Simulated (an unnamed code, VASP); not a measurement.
One calculation of Zn, two programs

```xyz
1
Lattice="1.4339 0.8279 2.0329 -1.4339 0.8279 2.0329 0.0000 -1.6558 2.0329" Properties=species:S:1:pos:R:3 pbc="T T T"
Zn    0.0000    0.0000    3.0494
```

Alike in both runs: task relaxation of cell and atoms; functional PBEsol; k mesh 24 × 24 × 24; occupations gaussian, width 0.1 eV; no spin polarisation.

|  | VASP | unnamed code |
| --- | --- | --- |
| version | VASP 6.6.1 | unnamed code |
| potentials or method | VASP PAW PBE potentials, release 64 (Zn) | scalar-relativistic, plane waves, PAW |
| plane-wave cutoff (eV) | 600 | 420 |
| valence electrons in the cell | 12 | 12 |

|  | VASP | unnamed code | unnamed code less VASP |
| --- | --- | --- | --- |
| gap on the k mesh at the Fermi level, each at its own relaxed structure (eV) | none | none | - |
| relaxed volume (Å³/atom) | 14.21 | 14.14 | -0.066 |
| relaxed cell length with the largest relative difference (Å) | 2.704 | 2.700 | -0.0040 |
| energy change over the relaxation (meV/atom) | -15 | -15 | +0.1 |

A gap of «none» marks a metal or a gap that the smearing closes.

Caveats: the PAW data sets were made with another functional, which shifts forces and pressure a little (VASP).
